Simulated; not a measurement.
Energy ranking of Ge2Te3O structures

Theory: DFT PBE, scalar-relativistic, plane waves, PAW. All cells share a 420 eV cutoff and Γ-centred k meshes spaced at most about 0.3 Å⁻¹ (about 0.25 or finer for metals, 2π included). No spin polarisation.

Energies over the elements count from the elements' standard structures at the same level (O₂ as a molecule), with no fitted energy shifts.

Temperature and zero-point effects are left out. Only the structures computed here compete, so a lower one can exist. No dispersion correction is applied, so the spacing and binding between layers, chains or molecules are poorly described (P6/mmm at 36.8 Å³/atom, P-4m2, Immm), and this can change margins and order among such cells. Spin–orbit coupling, which can matter for Te, is left out. The zero gap of P6/mmm at 36.8 Å³/atom, P-3m1, P-4m2, R-3m may come from the functional, which often closes small gaps. The reference form of Te is held partly by dispersion forces, which this level lacks.

Invented guesses were relaxed alike, and ends that match in structure were merged. ΔE counts from the first row. Coordination counts Ge or Te atoms around O (for each partner element, those within 1.25 times its shortest distance or 1.15 times the sum of covalent radii, where it is the nearest in units of that sum or under 1.3; the shortest distance is added where it is long for a bond). The ends were matched against large subsets of the Crystallography Open Database and the Materials Project, so a missing match doesn't prove that a structure is unreported.

```tsv
#	reached from	type and space group	atoms	Å³/atom	coordination	ΔE (meV/atom)	gap on mesh (eV)	in databases
1	random cell	P6/mmm (No. 191)	6	36.8	O 2	0	0.00	no match
2	Li3LaP2 type (P-3m1)	P-3m1 (No. 164)	6	22.9	O 6 from 2.5 Å	119	0.00	no match
3	Zr2CuSb3 type (P-4m2)	P-4m2 (No. 115)	6	24.4	O 4 from 2.5 Å	185	0.00	no match
4	Y2GeRh3 type (R-3m)	R-3m (No. 166)	6	23.5	O 6 from 2.6 Å	349	0.00	no match
5	random cell	Immm (No. 71)	6	33.5	O 2	494	0.00	no match
6	ZrCo3B2 type (P6/mmm)	P6/mmm (No. 191)	6	27.5	O 6 from 3.5 Å	795	0.00	no match
```

The lowest: Space group P6/mmm (No. 191), hexagonal, a = 6.223 Å, c = 6.582 Å. Ge has 1 O at 1.79 Å, 1 Ge at 2.99 Å and 6 Te at 3.45 Å; around Te lie 4 Te at 3.11 Å and 4 Ge at 3.45 Å; around O lie 2 Ge at 1.79 Å. Its energy over the elements is −0.08 eV/atom. A negative formation energy is needed for stability but isn't enough: competing phases decide. An observed structure of this formula, if there is one, may be missing.

```
CELL_PARAMETERS angstrom
6.22261 0.00000 0.00000
-3.11131 5.38894 0.00000
0.00000 0.00000 6.58178
ATOMIC_POSITIONS crystal
Ge 0.00000 0.00000 0.77269
Ge 0.00000 0.00000 0.22731
Te 0.50000 0.00000 0.00000
Te 0.00000 0.50000 0.00000
Te 0.50000 0.50000 0.00000
O 0.00000 0.00000 0.50000
```

The second: Space group P-3m1 (No. 164), trigonal, a = 3.843 Å, c = 10.729 Å. Ge is surrounded by 3 O at 2.49 Å, 3 Te at 2.91 Å and 3 Ge at 3.17 Å; around Te on a site of symmetry -3m lie 6 Te at 3.23 Å and 6 Te at 3.84 Å; Te on a site of symmetry 3m is surrounded by 3 Ge at 2.91 Å and 3 Te at 3.23 Å; O has 6 Ge at 2.49 Å. Counting Ge or Te atoms around O, the first has O 2 and the second has O 6 from 2.5 Å. Cells relaxed within their symmetry can be saddle points.

```yaml
crystal:
  lattice:
    - [3.84265, 0.00000, 0.00000]
    - [-1.92133, 3.32783, 0.00000]
    - [0.00000, 0.00000, 10.72940]
  atoms:
    - { symbol: Ge, position: [0.33333, 0.66667, 0.10529] }
    - { symbol: Ge, position: [0.66667, 0.33333, 0.89472] }
    - { symbol: Te, position: [0.00000, 0.00000, 0.50000] }
    - { symbol: Te, position: [0.66667, 0.33333, 0.28113] }
    - { symbol: Te, position: [0.33333, 0.66667, 0.71887] }
    - { symbol: O, position: [0.00000, 0.00000, 0.00000] }
```

Some candidate types were left out of the draw beforehand, so a known form may be missing.
